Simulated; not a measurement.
## Li₂O (Fm-3m): one-shot GW input and result

Theory: G0W0@r²SCAN, full frequency by contour deformation, norm-conserving pseudopotentials-dev.

Input:

```json
{
 "crystal": {"lattice": [[0.0, 2.22915, 2.22915], [2.22915, 0.0, 2.22915], [2.22915, 2.22915, 0.0]], "atoms": [{"symbol": "O", "position": [0.0, 0.0, 0.0]}, {"symbol": "Li", "position": [0.25, 0.25, 0.25]}, {"symbol": "Li", "position": [0.75, 0.75, 0.75]}]},
 "basis": {"precision": "f64", "xc_grid": 2},
 "kpoints": {"mp_grid": {"grid": [4, 4, 4], "shift": [0, 0, 0]}},
 "hamiltonian": {"xc": "r2scan", "dispersion": "none", "pseudopotentials": {"kind": "nc"}},
 "magnetization": {"spin_polarized": false},
 "scf": {"lower_state_search": "off", "max_iter": 200, "occupations": {"method": "fixed"}, "convergence": {"dr2_threshold": "1e-10 eV"}},
 "output": {},
 "gw": {"n_empty_bands": 143, "ecut_chi": 200, "ecutfock_ratio": 2, "qp_bands": ["v1", "c1"], "screening": {"model": "contour_deformation"}}
}
```

Levels count from the highest filled Kohn-Sham level listed; ε_QP = ε_KS + Z(Σ − Vxc). VB is the top filled band, CB the lowest empty one. Points in brackets are given in fractions of the reciprocal vectors. The wave cutoff came out at 1290 eV.

```tsv
k	band	ε_KS (eV)	Σx − Vxc (eV)	Σc (eV)	Z	ε_QP (eV)
Γ	VB	0.00	-5.09	3.37	0.80	-1.37
Γ	CB	6.82	4.55	-3.54	0.85	7.69
(0, -0.5, -0.5)	CB	5.92	4.17	-3.42	0.87	6.57
```

The gap (from Γ to k = (0, -0.5, -0.5)) opens from 5.92 eV to 7.94 eV.

Electronic (ion-clamped) dielectric constant on this mesh, from the head of the inverse dielectric matrix: 2.5.

With norm-conserving pseudopotentials the core–valence exchange is only approximate, which can shift gaps by tenths of an eV and RPA lattice constants by most of a per cent. The cell is a model at fixed atoms and needn't be the relaxed known crystal. The mesh is coarse, so these are values at the stated settings, not converged ones. Band sums or response are cut, so the gap isn't at its basis limit. The gap is read on the mesh, and the crystal's band edges can lie off it. With r²SCAN or HSE06 the Kohn-Sham levels are generalised ones.
